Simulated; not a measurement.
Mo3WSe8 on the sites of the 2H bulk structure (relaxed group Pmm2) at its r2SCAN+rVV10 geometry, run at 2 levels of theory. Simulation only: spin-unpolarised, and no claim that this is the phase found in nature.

The HSE06 input:
```yaml
crystal:
  lattice:
    - [3.3040600435, 0.0, 0.0]
    - [0.0, 13.104738111, 0.0]
    - [0.0, 0.0, 5.7238961585]
  atoms:
    - { symbol: Mo, position: [0.0, 0.5, 0.8333292258] }
    - { symbol: Mo, position: [0.5, 0.0, 0.6677625017] }
    - { symbol: Se, position: [0.5, 0.6264736171, 0.666662629] }
    - { symbol: Se, position: [0.0, 0.1268366109, 0.833541558] }
    - { symbol: Se, position: [0.5, 0.3735263829, 0.666662629] }
    - { symbol: Se, position: [0.0, 0.8731633891, 0.833541558] }
    - { symbol: Mo, position: [0.5, 0.5, 0.3333413122] }
    - { symbol: W, position: [0.0, 0.0, 0.1654882529] }
    - { symbol: Se, position: [0.0, 0.6264821612, 0.1666338052] }
    - { symbol: Se, position: [0.5, 0.1265615853, 0.3332013464] }
    - { symbol: Se, position: [0.0, 0.3735178388, 0.1666338052] }
    - { symbol: Se, position: [0.5, 0.8734384147, 0.3332013464] }
kpoints:
  mp_grid: { grid: [4, 2, 4] }
  band_path:
    path:
      - [0.0, 0.0, 0.0]
      - [0.5, 0.0, 0.0]
      - [0.5, 0.5, 0.0]
      - [0.0, 0.5, 0.0]
      - [0.0, 0.0, 0.5]
      - [0.5, 0.0, 0.5]
      - [0.5, 0.5, 0.5]
      - [0.0, 0.5, 0.5]
      - [0.192708, 0.0, 0.484375]
      - [0.35, 0.0, 0.0]
    npoints: 1
hamiltonian:
  xc: hse06
scf:
  occupations: { method: fixed }
  n_extra_bands: 7
output:
  forces: true
  stress: true
  eigenvalues: true
```

Main results, then, where recorded, the levels near the gap in eV from the Fermi energy (columns number the bands from 0), one row a point of the path (Γ, X, S, Y, Z, U, R, T, (0.193, 0, 0.484), Γ–X (0.70)):
```
Crystal: 12 atoms, lattice volume = 247.838 Å³
Symmetry: 4 space group operations
Space group: Pmm2 (ITA 25)
```
```
Basis set: ecut = 420 eV, 4883 PW (Γ)
Bands: 99, of which v1, the nominal top of the filled ones, is band 92 counted from 1 (91 counted from 0)
k-points: 18 of 32 (time reversal used)
Exchange kernel: α = 0.2500, screened, ω = 0.2079 Å⁻¹, Wigner–Seitz truncation, v(0) = 1032.5382 eV·Å³, q-mesh 4×2×4
hybrid outer 1: dexx = +6.092e-2 eV, tail = 4.48e-4 eV
hybrid outer 2: dexx = +1.084e-5 eV, tail = 1.90e-7 eV, Δε = 2.54e-3 eV, ΔF = 9.98e-3 eV/Å
hybrid outer 3: dexx = +7.219e-9 eV, tail = 2.12e-8 eV, Δε = 1.03e-4 eV, ΔF = 1.69e-4 eV/Å
Free energy (F): -69032.122187 eV
Fermi energy:    11.797466 eV
--- Forces (eV/Å), atoms counted from 1 ---
  atom   1  Mo      0.00000      0.00000    -0.00865
  atom   2  Mo      0.00000      0.00000      0.03873
  atom   3  Se      0.00000    -0.35856      0.00462
  atom   4  Se      0.00000    -0.32975    -0.03978
  atom   5  Se      0.00000      0.35856      0.00462
  atom   6  Se      0.00000      0.32975    -0.03978
  atom   7  Mo      0.00000      0.00000    -0.01006
  atom   8  W       0.00000      0.00000    -0.01309
  atom   9  Se      0.00000    -0.35894      0.00521
  atom  10  Se      0.00000    -0.29492      0.02649
  atom  11  Se      0.00000      0.35894      0.00521
  atom  12  Se      0.00000      0.29492      0.02649
--- Stress (GPa, compression-positive) ---
       -2.181528       0.000000       0.000000
        0.000000      -0.985329       0.000000
        0.000000       0.000000      -1.872551
  P = ⅓ Tr σ = -1.6798 GPa (-16.798 kbar)
```
```tsv
band_88	band_89	band_90	band_91	band_92	band_93	band_94
-1.180	-1.125	-1.109	0.000	2.076	2.410	2.499
-0.958	-0.934	-0.842	-0.771	1.718	1.770	2.276
-0.907	-0.907	-0.892	-0.796	1.942	1.959	2.037
-1.288	-1.264	-0.274	-0.194	2.075	2.406	2.572
-1.397	-1.382	-1.286	-1.235	1.749	1.842	2.329
-1.268	-1.241	-1.167	-1.153	2.084	2.086	2.248
-1.269	-1.265	-1.265	-1.209	2.085	2.085	2.249
-1.294	-1.290	-1.290	-1.221	2.079	2.103	2.123
-1.298	-1.280	-1.228	-1.192	1.401	1.473	2.193
-1.285	-1.207	-0.461	-0.245	1.418	1.516	1.685
```

HSE06 gives an indirect gap of 1.40 eV, from Γ to k = (0.193, 0, 0.484); the least direct gap is 1.66 eV at Γ–X (0.70 of the way from Γ). The lowest empty level at Γ–X (0.70 of the way from Γ) lies only 16 meV higher, so the place of the conduction bottom isn't settled.

Problem. In the first input these blocks are replaced (the band path and keys that only write files left aside):
```yaml
hamiltonian:
  xc: pbe0
```
What comes out?

Solution.
```
Basis set: ecut = 420 eV, 4883 PW (Γ)
Bands: 99, of which v1, the nominal top of the filled ones, is band 92 counted from 1 (91 counted from 0)
k-points: 18 of 32 (time reversal used)
Exchange kernel: α = 0.2500, full range, Wigner–Seitz truncation, v(0) = 13082.8001 eV·Å³, q-mesh 4×2×4
hybrid outer 1: dexx = +8.595e-2 eV, tail = 6.16e-4 eV
hybrid outer 2: dexx = +4.495e-5 eV, tail = 4.29e-7 eV, Δε = 3.99e-3 eV, ΔF = 1.18e-2 eV/Å
hybrid outer 3: dexx = +6.920e-9 eV, tail = 4.35e-9 eV, Δε = 1.61e-4 eV, ΔF = 1.86e-4 eV/Å
Free energy (F): -69027.908778 eV
Fermi energy:    11.465348 eV
--- Forces (eV/Å), atoms counted from 1 ---
  atom   1  Mo      0.00000      0.00000    -0.00930
  atom   2  Mo      0.00000      0.00000      0.04224
  atom   3  Se      0.00000    -0.34854      0.00487
  atom   4  Se      0.00000    -0.31843    -0.04208
  atom   5  Se      0.00000      0.34854      0.00487
  atom   6  Se      0.00000      0.31843    -0.04208
  atom   7  Mo      0.00000      0.00000    -0.01076
  atom   8  W       0.00000      0.00000    -0.01576
  atom   9  Se      0.00000    -0.34897      0.00559
  atom  10  Se      0.00000    -0.28023      0.02841
  atom  11  Se      0.00000      0.34897      0.00559
  atom  12  Se      0.00000      0.28023      0.02841
--- Stress (GPa, compression-positive) ---
       -2.271085       0.000000       0.000000
        0.000000      -0.947920       0.000000
        0.000000       0.000000      -1.950161
  P = ⅓ Tr σ = -1.7231 GPa (-17.231 kbar)
```
```tsv
band_88	band_89	band_90	band_91	band_92	band_93	band_94
-1.199	-1.150	-1.142	0.000	2.757	3.100	3.203
-0.983	-0.959	-0.860	-0.785	2.382	2.437	2.963
-0.930	-0.930	-0.914	-0.812	2.616	2.633	2.709
-1.319	-1.285	-0.283	-0.199	2.757	3.096	3.280
-1.432	-1.416	-1.318	-1.264	2.423	2.519	3.015
-1.297	-1.268	-1.183	-1.171	2.767	2.770	2.938
-1.288	-1.285	-1.285	-1.233	2.768	2.768	2.939
-1.325	-1.321	-1.320	-1.247	2.763	2.783	2.809
-1.338	-1.321	-1.261	-1.222	2.047	2.121	2.871
-1.332	-1.252	-0.437	-0.199	2.066	2.128	2.295
```
PBE0 gives an indirect gap of 2.05 eV, from Γ to k = (0.193, 0, 0.484); the least direct gap is 2.26 eV at Γ–X (0.70 of the way from Γ). The lowest empty level at Γ–X (0.70 of the way from Γ) lies only 18 meV higher, so the place of the conduction bottom isn't settled. The mean pressure at these positions is -1.7 GPa, compression counted positive. (The program warns that its thresholds are loose for a hybrid's stress.)

Totals of different functionals can't be compared.

Spin-orbit coupling is left out, which matters wherever the heavy atoms make up the band edges.

The meshes of the hybrids are coarse, so their gaps aren't converged to the digits shown.

Cost: 5 timed runs behind this (inputs of 12 atoms) took 7.8 s to 2.4 min of wall time each (median 44 s), on one NVIDIA H100 GPU, with 2 threads of AMD EPYC 7R13 (Zen 3). For example: PBE band structure, 7.8 s; r2SCAN+rVV10 relaxation, 44 s; HSE06 single point, 2.4 min; PBE0 single point, 2.4 min. This isn't a like-for-like benchmark. The hosts were shared, and the program was a development build.
